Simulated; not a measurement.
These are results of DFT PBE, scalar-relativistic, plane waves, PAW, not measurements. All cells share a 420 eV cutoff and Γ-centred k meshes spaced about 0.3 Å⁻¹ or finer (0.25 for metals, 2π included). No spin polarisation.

A search over trial structures of WS3 gave this relaxed cell.

```yaml
crystal:
  lattice:
    - [10.28913, 0.00000, 0.00000]
    - [-5.14456, 8.91064, 0.00000]
    - [0.00000, 0.00000, 2.92513]
  atoms:
    - { symbol: W, position: [0.33333, 0.66667, 0.75000] }
    - { symbol: W, position: [0.66667, 0.33333, 0.25000] }
    - { symbol: S, position: [0.22828, 0.45657, 0.25000] }
    - { symbol: S, position: [0.54343, 0.77172, 0.25000] }
    - { symbol: S, position: [0.22828, 0.77172, 0.25000] }
    - { symbol: S, position: [0.77172, 0.54343, 0.75000] }
    - { symbol: S, position: [0.45657, 0.22828, 0.75000] }
    - { symbol: S, position: [0.77172, 0.22828, 0.75000] }
```

Wave vectors count in units of this cell's reciprocal vectors.

Problem. Is this structure dynamically stable?

Solution. No. The phonons on a 1×1×4 q mesh of the computed 8-atom cell go imaginary, to 136i cm⁻¹ at q = (0.00, 0.00, 0.00). With atoms moved at random and symmetry off, it falls by 8 meV/atom into P6_3 (No. 173). Conventional cell: a = 9.869 Å, c = 2.946 Å. W is surrounded by 3 S at 2.29 Å, 3 S at 2.48 Å and 2 W at 2.95 Å; S has 1 W at 2.29 Å and 1 W at 2.48 Å.

```xyz
8
Lattice="9.8689 0.0000 0.0000 -4.9344 8.5467 0.0000 0.0000 0.0000 2.9464" Properties=species:S:1:pos:R:3 pbc="T T T"
W     0.0000    5.6978    0.6230
W     4.9344    2.8489    2.0962
S     1.3245    7.0235    2.2453
S     0.4858    3.8879    2.2453
S    -1.8103    6.1820    2.2453
S     3.6099    1.5232    0.7721
S     4.4486    4.6588    0.7721
S     6.7447    2.3647    0.7721
```

Weakly bound directions are ill-defined at this level, which has no dispersion term. Spin–orbit coupling, which can matter for W, is left out.

Wall-clock times, where recorded: PBE cell relaxation (2 runs, 8 atoms), 41 to 74 s each on one thread; PBE phonon run, 27 min on 3 threads. They ran on Arm Neoverse V1. Launch command of the longest: `dft run input.yaml --threads 3 --pin off --max-ram 7680MiB --backend cpu --events-out ev --progress --plain --runs-dir out`. The times give a sense of scale, and aren't a controlled comparison. The hosts were shared, so the times are rough. The program was a development build.
